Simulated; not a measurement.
Relaxing beryllium (beta-Sn type)

Level of theory: DFT, r2SCAN, plane waves (500 eV) with PAW, scalar-relativistic. The PAW files were generated under PBE, with cores re-solved for the functional.

k-point mesh 16×16×11, Fermi-Dirac smearing 0.1 eV, no spin polarisation. Cell and atoms relax.

Starting structure:

```
CELL_PARAMETERS angstrom
-1.98325 1.98325 1.08285
1.98325 -1.98325 1.08285
1.98325 1.98325 -1.08285
ATOMIC_POSITIONS crystal
Be 0.00000 0.00000 0.00000
Be 0.75000 0.25000 0.50000
```

Question: What cell does the relaxation end in?

Answer: P6_3/mmc with a = 2.264 Å, c = 3.562 Å (c/a = 1.574); 7.91 Å³ per atom against 8.52 at the start (-7.2 %).

The cell has left the beta-Sn structure type; it ends in P6_3/mmc.

Question: How much energy does the relaxation gain?

Answer: 808.9 meV per atom.

Path of the relaxation (the plane waves are chosen anew near the end, which can shift the energy a little):

| step | E − E(final) (meV/atom) | V (Å³/atom) | P (GPa) | max force (eV/Å) |
| --- | --- | --- | --- | --- |
| 0 | 808.87 | 8.518 | 7.97 | 0.004 |
| 1 | 770.23 | 8.848 | 4.49 | 0.037 |
| 2 | 749.23 | 9.213 | 1.17 | 0.062 |
| 3 | 718.26 | 9.412 | -1.36 | 0.099 |
| 4 | 647.77 | 9.440 | -3.25 | 0.141 |
| 5 | 542.01 | 9.334 | -5.00 | 0.165 |
| 6 | 429.23 | 9.023 | -5.00 | 0.180 |
| 7 | 307.52 | 8.641 | -4.25 | 0.178 |
| 8 | 168.03 | 8.381 | -4.62 | 0.176 |
| 9 | 66.67 | 7.962 | -0.33 | 0.217 |
| 10 | 12.31 | 7.715 | 3.06 | 0.132 |
| 11 | 1.85 | 7.901 | -0.05 | 0.007 |
| 12 | 1.72 | 7.899 | 0.00 | 0.001 |
| 13 | 1.72 | 7.899 | 0.00 | 0.000 |
| 14 | 0.02 | 7.899 | 0.16 | 0.001 |
| 15 | 0.00 | 7.908 | 0.02 | 0.000 |
| 16 | 0.00 | 7.908 | 0.02 | 0.000 |

The k-point mesh keeps fewer symmetry operations than the starting structure has, so the cell can leave it.

The r2SCAN relaxation behind this (2 atoms in its input) took 4 min (wall time) on one thread of Intel Xeon Platinum 8259CL (Skylake/Cascade Lake). The command was `dft run input.yaml --threads 1 --pin off --max-ram 3584MiB --backend cpu --events-out ev --progress --plain --runs-dir out`. The host was shared, and the program was a development build.
